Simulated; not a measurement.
The calculation used DFT PBE, scalar-relativistic, plane waves, PAW. All cells share a 420 eV cutoff and Γ-centred k meshes spaced at most about 0.3 Å⁻¹ (about 0.25 or finer for metals, 2π included). No spin polarisation in the final relaxations.

Temperature and zero-point effects are left out.

Compare these two cells of Li₂GeN, each relaxed at this level.

A.

```xyz
8
Lattice="4.0473 0.0000 0.0000 -2.0237 3.5051 0.0000 0.0000 0.0000 9.0063" Properties=species:S:1:pos:R:3 pbc="T T T"
Li    0.0000    2.3367    4.5031
Li    2.0237    1.1684    4.5031
Li    0.0000    0.0000    1.9886
Li    0.0000    0.0000    7.0176
Ge    0.0000    2.3367    0.0000
Ge    2.0237    1.1684    0.0000
N     0.0000    0.0000    5.1705
N     0.0000    0.0000    3.8357
```

B.

```xyz
4
Lattice="2.8079 0.0000 0.0000 -1.4039 2.4317 0.0000 0.0000 0.0000 7.7379" Properties=species:S:1:pos:R:3 pbc="T T T"
Li    0.0000    0.0000    1.2004
Li    0.0000    0.0000    6.5375
Ge    0.0000    1.6211    3.8690
N     1.4039    0.8106    0.0000
```

Question: Which form is favoured at zero pressure, and by what margin per atom?

Answer: A is lower, by 182 meV/atom. A has space group P6/mmm (No. 191), 16.0 Å³/atom and no gap on its mesh; B has space group P-6m2 (No. 187), 13.2 Å³/atom and no gap. Counting Ge or Li atoms around N (for each partner element, those within 1.25 times its shortest distance or 1.15 times the sum of covalent radii, where it is the nearest in units of that sum or under 1.3), A has N 1 and B has N 6. A holds Ge–Ge nets (shortest 2.34 Å) and N–N pairs (shortest 1.33 Å); in B the shortest Ge–Ge distance is 2.81 Å, near bonding range too and the shortest N–N distance is 2.81 Å. The lower one is the more open, so pressure narrows the difference. Even the lower one lies +0.05 eV/atom against the reference forms of the elements (uncorrected), a margin that errors in the energy of the gaseous reference can exceed. In A, around Li on a site of symmetry -6m2 lie 3 Li at 2.34 Å and 6 N at 2.43 Å; Ge has 3 Ge at 2.34 Å and 6 Li at 3.07 Å; around N lie 1 N at 1.33 Å, 1 Li at 1.85 Å and 6 Li at 2.43 Å; 1 more site not described. In B, Li is surrounded by 3 N at 2.02 Å, 1 Li at 2.40 Å, 6 Li at 2.81 Å and 3 Ge at 3.12 Å; Ge is surrounded by 6 Ge at 2.81 Å and 6 Li at 3.12 Å; around N lie 6 Li at 2.02 Å. Both come from invented guesses. A third cell relaxed alike, in P-3m1, lies 186 meV/atom below the lower of the two.

In P-6m2 an odd number of electrons in the primitive cell allows no gap without spin; a larger cell or a magnetic state could open one. Cells relaxed within their symmetry can be saddle points.

Cost: 3 of the runs behind this (PBE cell relaxation; inputs of 4 to 8 atoms) needed 2.1 to 2.4 min of wall time each, on one thread of Intel Xeon at 2.5 GHz (Skylake/Cascade Lake). Launch command: `dft run input.yaml --threads 1 --pin off --max-ram 2560MiB --backend cpu --events-out ev --progress --plain --runs-dir out`. The hosts were shared, so the times are rough. The program was a development build.
